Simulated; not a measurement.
Method: DFT PBE, scalar-relativistic, plane waves, PAW. Settings: cutoff 420 eV, Γ-centred meshes spaced at most about 0.3 Å⁻¹, and about 0.25 Å⁻¹ or finer for metals (2π included), Gaussian smearing. No spin polarisation.

All energies are static (0 K, no zero-point motion).

Question: Order these relaxed structures of CsSrCd3As3 by energy, lowest first, with the energy over the lowest of them.
A.

Space group P-3m1 (No. 164). a = 4.580 Å, b = 4.580 Å, c = 27.073 Å, α = 90.00°, β = 90.00°, γ = 120.00°
```csv
atom,site,symmetry,x,y,z
Cs,2c,3m.,0.0000,0.0000,0.6528
Sr,2c,3m.,0.0000,0.0000,0.8655
Cd,2d,3m.,0.3333,0.6667,0.7747
Cd,2d,3m.,0.6667,0.3333,0.9631
Cd,2d,3m.,0.6667,0.3333,0.4628
As,2d,3m.,0.6667,0.3333,0.7879
As,2d,3m.,0.3333,0.6667,0.9317
As,2d,3m.,0.3333,0.6667,0.4325
```

B.

Space group P6_3mc (No. 186). a = 4.581 Å, b = 4.581 Å, c = 26.705 Å, α = 90.00°, β = 90.00°, γ = 120.00°
| atom | site | symmetry | x | y | z |
| --- | --- | --- | --- | --- | --- |
| Cs | 2a | 3m. | 0.0000 | 0.0000 | 0.2981 |
| Sr | 2a | 3m. | 0.0000 | 0.0000 | 0.0059 |
| Cd | 2b | 3m. | 0.3333 | 0.6667 | 0.9176 |
| Cd | 2b | 3m. | 0.3333 | 0.6667 | 0.1825 |
| Cd | 2b | 3m. | 0.6667 | 0.3333 | 0.1037 |
| As | 2b | 3m. | 0.6667 | 0.3333 | 0.9159 |
| As | 2b | 3m. | 0.6667 | 0.3333 | 0.2058 |
| As | 2b | 3m. | 0.3333 | 0.6667 | 0.0660 |

Answer: B (0 meV/atom), A (37 meV/atom). Counting As atoms around Cd, Cs and Sr (those within 1.25 times the shortest such distance or 1.15 times the sum of covalent radii, 1.27 where that leaves under three; a plus sign parts nearer from farther groups; a slash parts the counts of unlike sites): B has Cs 3+3, Sr 3+3, Cd 3/3+1/4; A has Cs 3, Sr 6, Cd 3/4. Both come from invented guesses.

Cells relaxed within their symmetry can be saddle points. Some types were kept out of the candidates beforehand, so the set may lack a known form.
